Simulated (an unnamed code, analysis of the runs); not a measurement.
# Conductance against twist: 4,4'-biphenylene with direct metal-carbon ends, rings twisted by 0 degrees, between Ag (111) faces with adatoms, and onwards

Aim: how does the conductance follow the angle between the two rings?

Main program and level: unnamed code; DFT PBE, plane waves, PAW; transmission of a junction between electrodes.

## 1. The starting structure

The cell holds 67 atoms: 47 Ag, 12 C and 8 H. Its edges and angles: a = 8.803 Å, b = 8.803 Å, c = 25.418 Å, α = 90.0°, β = 90.0°, γ = 60.0°. Electrodes: Ag (111) 3x3 face with an adatom; the apex atoms were set 11.377 Å apart; the free molecule is c1ccc(-c2ccccc2)cc1. Regions: lower lead, 28 atoms (28 Ag); bridge, 20 atoms (12 C and 8 H); upper lead, 19 atoms (19 Ag). The structure is stacked along c, and the current runs across the ab planes.

## 2. Transmission, twist 0 degree

The cell is now read as a scatterer between two semi-infinite leads, named by two sites one period apart. The scattering states in its self-consistent potential are matched to the leads' states at each energy. A mesh across the current samples the surface zone of the faces.

Input file input.yaml:

```yaml
crystal:
  lattice:
    - [8.8034794258, 0.0, 0.0]
    - [4.4017397129, 7.6240368244, 0.0]
    - [0.0, 0.0, 25.4178183645]
  atoms:
    - { symbol: Ag, position: [0.833333333, 0.833333333, 0.0] }
    - { symbol: Ag, position: [0.833333333, 0.166666667, 0.0] }
    - { symbol: Ag, position: [0.833333333, 0.5, 0.0] }
    - { symbol: Ag, position: [0.166666667, 0.833333333, 0.0] }
    - { symbol: Ag, position: [0.166666667, 0.166666667, 0.0] }
    - { symbol: Ag, position: [0.166666667, 0.5, 0.0] }
    - { symbol: Ag, position: [0.5, 0.833333333, 0.0] }
    - { symbol: Ag, position: [0.5, 0.166666667, 0.0] }
    - { symbol: Ag, position: [0.5, 0.5, 0.0] }
    - { symbol: Ag, position: [0.944444444, 0.944444444, 0.094264723] }
    - { symbol: Ag, position: [0.944444444, 0.277777778, 0.094264723] }
    - { symbol: Ag, position: [0.944444444, 0.611111111, 0.094264723] }
    - { symbol: Ag, position: [0.277777778, 0.944444444, 0.094264723] }
    - { symbol: Ag, position: [0.277777778, 0.277777778, 0.094264723] }
    - { symbol: Ag, position: [0.277777778, 0.611111111, 0.094264723] }
    - { symbol: Ag, position: [0.611111111, 0.944444444, 0.094264723] }
    - { symbol: Ag, position: [0.611111111, 0.277777778, 0.094264723] }
    - { symbol: Ag, position: [0.611111111, 0.611111111, 0.094264723] }
    - { symbol: Ag, position: [0.055555556, 0.055555556, 0.188529447] }
    - { symbol: Ag, position: [0.055555556, 0.388888889, 0.188529447] }
    - { symbol: Ag, position: [0.055555556, 0.722222222, 0.188529447] }
    - { symbol: Ag, position: [0.388888889, 0.055555556, 0.188529447] }
    - { symbol: Ag, position: [0.388888889, 0.388888889, 0.188529447] }
    - { symbol: Ag, position: [0.388888889, 0.722222222, 0.188529447] }
    - { symbol: Ag, position: [0.722222222, 0.055555556, 0.188529447] }
    - { symbol: Ag, position: [0.722222222, 0.388888889, 0.188529447] }
    - { symbol: Ag, position: [0.722222222, 0.722222222, 0.188529447] }
    - { symbol: Ag, position: [0.5, 0.5, 0.27619564] }
    - { symbol: C, position: [0.500000775, 0.499999855, 0.360099379] }
    - { symbol: C, position: [0.657820842, 0.428354976, 0.387559102] }
    - { symbol: C, position: [0.657688667, 0.428482441, 0.442545408] }
    - { symbol: C, position: [0.500001476, 0.499999072, 0.471036746] }
    - { symbol: C, position: [0.342313668, 0.571517485, 0.442545526] }
    - { symbol: C, position: [0.342181099, 0.571645578, 0.387559225] }
    - { symbol: C, position: [0.500001439, 0.499998127, 0.52896311] }
    - { symbol: C, position: [0.657693102, 0.428410349, 0.55745457] }
    - { symbol: C, position: [0.657816966, 0.428421668, 0.612440922] }
    - { symbol: C, position: [0.500000999, 0.499997922, 0.639900621] }
    - { symbol: C, position: [0.342185381, 0.571573176, 0.612440676] }
    - { symbol: C, position: [0.342309885, 0.571584625, 0.557454347] }
    - { symbol: H, position: [0.78129319, 0.371939911, 0.366271821] }
    - { symbol: H, position: [0.782530775, 0.370485877, 0.463240767] }
    - { symbol: H, position: [0.217472047, 0.629515641, 0.463240978] }
    - { symbol: H, position: [0.218708394, 0.628061891, 0.366272051] }
    - { symbol: H, position: [0.782368995, 0.373188284, 0.536759292] }
    - { symbol: H, position: [0.781241466, 0.372807929, 0.633728244] }
    - { symbol: H, position: [0.21876031, 0.627189363, 0.633727889] }
    - { symbol: H, position: [0.217634232, 0.626806142, 0.536758874] }
    - { symbol: Ag, position: [0.5, 0.5, 0.72380436] }
    - { symbol: Ag, position: [0.277777778, 0.277777778, 0.811470553] }
    - { symbol: Ag, position: [0.277777778, 0.611111111, 0.811470553] }
    - { symbol: Ag, position: [0.277777778, 0.944444444, 0.811470553] }
    - { symbol: Ag, position: [0.611111111, 0.277777778, 0.811470553] }
    - { symbol: Ag, position: [0.611111111, 0.611111111, 0.811470553] }
    - { symbol: Ag, position: [0.611111111, 0.944444444, 0.811470553] }
    - { symbol: Ag, position: [0.944444444, 0.277777778, 0.811470553] }
    - { symbol: Ag, position: [0.944444444, 0.611111111, 0.811470553] }
    - { symbol: Ag, position: [0.944444444, 0.944444444, 0.811470553] }
    - { symbol: Ag, position: [0.388888889, 0.388888889, 0.905735277] }
    - { symbol: Ag, position: [0.388888889, 0.722222222, 0.905735277] }
    - { symbol: Ag, position: [0.388888889, 0.055555556, 0.905735277] }
    - { symbol: Ag, position: [0.722222222, 0.388888889, 0.905735277] }
    - { symbol: Ag, position: [0.722222222, 0.722222222, 0.905735277] }
    - { symbol: Ag, position: [0.722222222, 0.055555556, 0.905735277] }
    - { symbol: Ag, position: [0.055555556, 0.388888889, 0.905735277] }
    - { symbol: Ag, position: [0.055555556, 0.722222222, 0.905735277] }
    - { symbol: Ag, position: [0.055555556, 0.055555556, 0.905735277] }
kpoints:
  mp_grid: { grid: [4, 4, 1] }
scf:
  occupations: { method: fermi_dirac, width: 0.1 }
hamiltonian:
  xc: pbe
output:
  transmission: { leads: [[58, 8]], e_range: [-0.7, 0.7], de: 0.035, kmesh: [4, 4] }
  dos: { projected: true, e_range: [-5, 4] }
  write_potential: true
  write_density: true
  volumetric_format: npy
```

Command:

```sh
> dft run input.yaml --threads 16 --pin off --max-ram 61440MiB --backend cuda --events-out ev --progress --plain --runs-dir out --max-vram 78GiB
```

Numbers of over 12 decimals in the logs are rounded to 6 here.

The log of the run:

```text
Engine: dft, aarch64-unknown-linux-gnu
Pseudopotentials: kind: paw
Pseudopotential: Ag, paw, valence charge 19, recommended cutoff 420 eV (normal), Ag.paw
Pseudopotential: C, paw, valence charge 4, recommended cutoff 420 eV (normal), C.paw
Pseudopotential: H, paw, valence charge 1, recommended cutoff 420 eV (normal), H.paw
Functional definition: PBE
  parameter kappa = 0.804
  parameter beta = 0.066725
  exchange = pbe_x(kappa = kappa, mu = beta*pi^2/3)
  correlation = pbe_c(beta = beta)
[...]
Crystal: 67 atoms, lattice volume = 1705.994 Å³
Basis set: ecut = 420 eV, 33427 PW (Γ)
Bands: 570, of which v1, the nominal top of the filled ones, is band 475 counted from 1 (474 counted from 0)
Symmetry: 1 space group operations
Space group: P1 (ITA 1), of the structure as read, at distance tolerance 1.2e-4 Å
k-points: 10 of 16 (time reversal used)
Non-local potential: Ag, projectors of the file, l = 0: 3, l = 1: 2, l = 2: 2, l = 3: 1
Non-local potential: C, projectors of the file, l = 0: 2, l = 1: 2, l = 2: 1
Non-local potential: H, projectors of the file, l = 0: 2, l = 1: 1
PAW form: soft (Blöchl's): semilocal exchange-correlation on the pseudo side does not see the compensation charge
PAW one-centre angular grid: Ag, 590 points (default); XC on 64 Gauss nodes
PAW one-centre angular grid: C, 110 points (default); XC on 64 Gauss nodes
PAW one-centre angular grid: H, 110 points (default); XC on 64 Gauss nodes
Initial density: superposition of atomic densities (neutral atoms: chi_scale 0, normalization atom), corrected by the library's trained network
Initial wavefunctions: pseudopotential atomic-orbital guess
[...]
Functional: x = pbe(κ = 0.804, μ = 0.219515), c = pbe(β = 0.066725)
SCF iter   1: F=—  HF=-359884.908438 eV  |F-HF|=—  |Δ(HF+E_count)|=         —  Δρ=2.76e-3  dr2=1.14e0  ethr=1.77e-3  ⟨swp⟩=5.1  Hψ=20061  notcnv=0  defer=605
preconditioner: auto → LDOS  [metal: Δε(μ)=0.053 eV  Ē_g=9.344 eV  σ=0.100 eV  W_gap=0.13  n_scr=440 (ndim 8)  ℏωp=21.5 eV  f_vac=0.397  D(μ)=17.25/eV (n_scr^D=64)  β→1.0]
SCF iter   2: F=—  HF=-359884.929213 eV  |F-HF|=—  |Δ(HF+E_count)|=   2.08e-2  Δρ=4.15e-3  dr2=1.72e0  ethr=1.20e-4  ⟨swp⟩=2.0  Hψ=9698  notcnv=0  defer=663
SCF iter   3: F=—  HF=-359884.762869 eV  |F-HF|=—  |Δ(HF+E_count)|=   1.66e-1  Δρ=1.39e-3  dr2=2.08e-1  ethr=1.20e-4  ⟨swp⟩=2.0  Hψ=9642  notcnv=0  defer=650
SCF iter   4: F=—  HF=-359884.751563 eV  |F-HF|=—  |Δ(HF+E_count)|=   1.13e-2  Δρ=1.08e-3  dr2=6.37e-2  ethr=2.19e-5  ⟨swp⟩=2.0  Hψ=9400  notcnv=0  defer=651
SCF iter   5: F=—  HF=-359884.753645 eV  |F-HF|=—  |Δ(HF+E_count)|=   2.08e-3  Δρ=2.34e-4  dr2=5.97e-3  ethr=6.72e-6  ⟨swp⟩=2.0  Hψ=7897  notcnv=0  defer=651
SCF iter   6: F=—  HF=-359884.760507 eV  |F-HF|=—  |Δ(HF+E_count)|=   6.86e-3  Δρ=9.28e-5  dr2=2.76e-4  ethr=6.30e-7  ⟨swp⟩=2.0  Hψ=7915  notcnv=0  defer=651
[...]
SCF iter   9: F=—  HF=-359884.753659 eV  |F-HF|=—  |Δ(HF+E_count)|=   1.58e-2  Δρ=4.55e-6  dr2=2.15e-6  ethr=2.46e-9  ⟨swp⟩=2.0  Hψ=8517  notcnv=0  defer=656
SCF iter  10: F=—  HF=-359884.753659 eV  |F-HF|=—  |Δ(HF+E_count)|=   7.72e-8  Δρ=1.17e-6  dr2=1.12e-7  ethr=2.26e-10  ⟨swp⟩=2.0  Hψ=7825  notcnv=0  defer=656
SCF iter  11: F=-359884.753659 eV  HF=-359884.753659 eV  |F-HF|=3.38e-9  |Δ(HF+E_count)|=  3.49e-10  Δρ=3.31e-7  dr2=5.84e-9  ethr=1.05e-11  ⟨swp⟩=14.1  Hψ=20022  notcnv=0
SCF 1 converged in 11 iterations: F = -359884.753659 eV  dr2 = 5.84e-9
  greatest PAW one-centre occupation: 1.000 electrons in one spin orbital (limit 2), on the Ag atom at site 27 (counted from 0), in its partial waves of l = 0
transmission: 40 of 320 steps passed
transmission: 70 of 320 steps passed
[...]
transmission: 320 of 320 steps passed
[...]
SCF converged after 11 iterations
[...]
--- Transmission ---
  basis      : 583 plane waves across, 32 finite elements along
  points     : 10, standing for a mesh of 4 x 4
  on the GPU : 10 of these points
  filling    : by the input's occupations and mesh, since the crystals that have channels conduct as metals do. If one of these is a semiconductor, that mesh has misplaced its level
  energies   : 41 from -0.700000 to 0.700000 eV about the Fermi level, 0.035000 eV apart; the leads are filled to 0.000000 eV, and channels, transmission and decay are at 0.000000 eV
  crystal 0  : Ag9, at the sites [58, 8], period 2.3960 Å, over 11.98 Å; its Hamiltonian steps by up to 75.1 meV: too much for a lead, lay more layers or, if its atoms are ordered, name the step of that order
    offset         : up to 0.0000 Å between an atom of the period and one for which it stands
    filled         : 34.8 meV under the level at which it is neutral
    channels       : 7.437500e0 a spin
    conductance    : 8.8624e14 S/m² at 300 K; may be off by some 0.0 % by where its bands' edges are placed, 11.6 % from the k-mesh, 0.1 % from the distance to neutral
  junction   : crystal 0 to crystal 0, 0.50 to 23.52 Å
    transmission   : 6.931029e-3 a spin
    conductance    : 8.4970e11 S/m² at 300 K (1.0063e12 on every other point, 8.4789e11 on every other energy)
    error estimate : 0.2 % from the energy spacing and 38.1 % from band edges of the leads and from resonances (wavevectors taken as independent; lower de), 37.7 % from the k-mesh, 82.0 % from the steps of its leads' Hamiltonians or their offsets (lay more layers), 14.5 % from the distance to neutral
    resistance     : 1.1758e0 Ω µm² beyond half of each lead's own
```

Wall time 2.3 min (1 × NVIDIA GB200 with 16 threads of Arm Neoverse V2, shared host); peak memory 16 GiB.

The column dr2 measures how far the density is from self-consistency, as an energy; F and HF (Harris–Foulkes) agree once it is small.

This step gave:

| Property | Result |
| --- | --- |
| energy at zero smearing | -359884.4536 eV |
| transmission at the energy nearest the Fermi level, one spin | 0.006931 |
| step of the lead's Hamiltonian | 75.1 meV |
| conductance of the junction | 0.007361 G₀ |
| conductance of the bulk lead, a 3×3 cell, mean over the mesh | 7.677 G₀ |
| channels of the bulk lead, one spin, mean over the mesh | 7.438 |

The transmission, one spin by energy, zero at the Fermi level:

```csv
energy (eV),"transmission, one spin"
-0.700,0.0395
-0.630,0.101
-0.560,0.958
-0.490,0.127
-0.420,0.0420
-0.350,0.0233
-0.315,0.0194
-0.245,0.0139
-0.175,0.0107
-0.105,0.00864
-0.035,0.00720
0.000,0.00693
0.035,0.00628
0.105,0.0192
0.175,0.00469
0.245,0.00412
0.315,0.00359
0.350,0.00451
0.420,0.0621
0.455,0.0880
0.490,0.00319
0.560,0.00205
0.630,0.00197
0.700,0.00193
```

Open channels of the lead, one spin against energy, zero at the Fermi level:

energy (eV), open channels of the lead, one spin and a bar from the least value:
```
   -0.700       5.69 
   -0.630       5.69 
   -0.560       5.69 
   -0.490       6.06 ######
   -0.420       6.81 #################
   -0.350       6.81 #################
   -0.315       7.56 ############################
   -0.245       7.56 ############################
   -0.175       7.69 ##############################
   -0.105       7.69 ##############################
   -0.035       7.69 ##############################
    0.000       7.44 ##########################
    0.035       7.69 ##############################
    0.105       7.69 ##############################
    0.175       7.69 ##############################
    0.245       7.69 ##############################
    0.315       7.31 ########################
    0.350       7.31 ########################
    0.420       7.31 ########################
    0.490       7.31 ########################
    0.560       7.31 ########################
    0.630       7.31 ########################
    0.700       7.31 ########################
```

The planar mean of the electrostatic potential energy, less the Fermi level oscillates, so the rows of the table below give means over windows of 1 Å about each position, cut where the curve ends. Its maxima inside the range that stand out by 2 % of the span (Å: eV): 1.1: 1.07, 3.7: 0.992, 8.2: 4.58, 10.6: 4.17, 12.7: 4.40, 14.8: 4.17, 17.1: 4.60, 21.7: 0.992, 24.3: 1.07. Its minima: 2.4: -12.1, 4.7: -11.6, 9.6: 2.04, 11.6: 2.05, 14.0: 2.06, 15.8: 2.04, 20.6: -11.9, 23.2: -11.7.

The planar mean of the electrostatic potential energy, less the Fermi level by z; means over each step:

z (Å), planar mean of the electrostatic potential energy, less the Fermi level (eV) and a bar from the least value:
```
        0      -10.1 
        1       -1.4 ##################
        2       -7.9 #####
        3       -5.6 #########
        4       -3.2 ##############
        5       -9.5 #
        6        1.3 ########################
        7        2.9 ###########################
        8        4.2 ##############################
        9        3.2 ############################
       10        2.8 ###########################
       11        3.0 ###########################
       12        2.9 ###########################
       13        3.8 #############################
       14        2.4 ##########################
       15        3.5 ############################
       16        2.4 ##########################
       17        4.3 ##############################
       18        3.3 ############################
       19        2.6 ###########################
       20       -5.0 ###########
       21       -7.9 #####
       22       -1.6 ##################
       23      -10.0 
       24       -1.7 #################
       25       -6.4 ########
```

By hand: the program gives 8.4970 × 10^11 S/m² over the cell's cross-section of 67.12 Å² = 6.712 × 10^-19 m², so one cell conducts 5.703 × 10^-7 S. Divided by G0 = 2e²/h = 7.748 × 10^-5 S this is 0.00736 G0, a resistance of 1753 kΩ.

The conductance is 0.00736 G₀. The value hangs on where a semilocal functional puts the molecule's levels, which is known only roughly. The lead's Hamiltonian steps by 75.1 meV, which the program calls too much for a lead. The largest term of the program's error estimate is 82 %, from the steps of its leads' Hamiltonians or their offsets.

## 3. Conductance and thermopower from T(E)

This step: Landauer integrals over the computed T(E), interpolated linearly between its energies (analysis of the runs above).

Conductance and thermopower are moments of T(E) over the thermal window; sliding the window along E stands for a gate that leaves T(E) rigid.

Numbers from this step:

* conductance at 300 K, interpolated from T(E): 0.007643 G₀
* thermopower at 300 K: -25.24 μV/K
* Lorenz number over L0: 1.530

T(E) held rigid; rough near sharp steps of T(E). The conductance at 300 K by shift of the leads' level:

```csv
shift of the leads' level (eV),conductance at 300 K (G₀)
-0.350,0.0275
-0.300,0.0193
-0.250,0.0149
-0.200,0.0121
-0.150,0.0101
-0.100,0.00870
-0.050,0.00775
0.000,0.00764
0.050,0.0107
0.100,0.0215
0.150,0.0253
0.200,0.0120
0.250,0.00564
0.300,0.00555
0.350,0.0123
```

T(E) held rigid; rough near sharp steps of T(E). Table of thermopower at 300 K by shift of the leads' level:

```csv
shift of the leads' level (eV),thermopower at 300 K (μV/K)
-0.350,79.7
-0.300,50.2
-0.250,36.2
-0.200,29.0
-0.150,24.4
-0.100,19.6
-0.050,9.02
0.000,-25.2
0.050,-86.8
0.100,-62.0
0.150,36.3
0.200,120
0.250,69.7
0.300,-79.8
0.350,-151
```

The two levels move by half the bias each and T(E) is held rigid. Current from the zero-bias T(E) against bias:

```csv
bias (V),current from the zero-bias T(E) (μA)
0.000,0
0.100,0.0631
0.200,0.155
0.300,0.290
0.400,0.405
0.500,0.488
0.600,0.574
0.700,0.694
0.800,0.917
```

By hand, Mott's formula: S = −(π²k²T/3e) d ln T/dE, and π²k²T/3e = 7.33 μV/K × eV at 300 K. The computed T is 0.00785 at -0.070 eV and 0.00628 at +0.070 eV, so d ln T/dE ≈ -1.59 per eV and S ≈ 11.7 μV/K, against -25.2 from the integrals. The signs differ: ln T is not straight over the thermal window, so the sign is not firm.

The thermopower is -25.2 μV/K. The Lorenz ratio is 1.53, where the Wiedemann-Franz law gives 1. These values rest on a semilocal level alignment and on the mesh across the current. Moving the level by up to 0.1 eV either way gives -87 to 20 μV/K.

(Continued in part 2 of 3.)

[Logs are printed without paths, hosts, clocks, repeated set-up lines and the standing remarks that a program may print on its own settings, such as how far it seeks lower states.]

[Hosts, paths, dates, database ids (printed as entryN), source tags and the programs' standing remarks are cut or masked in the printed files.]
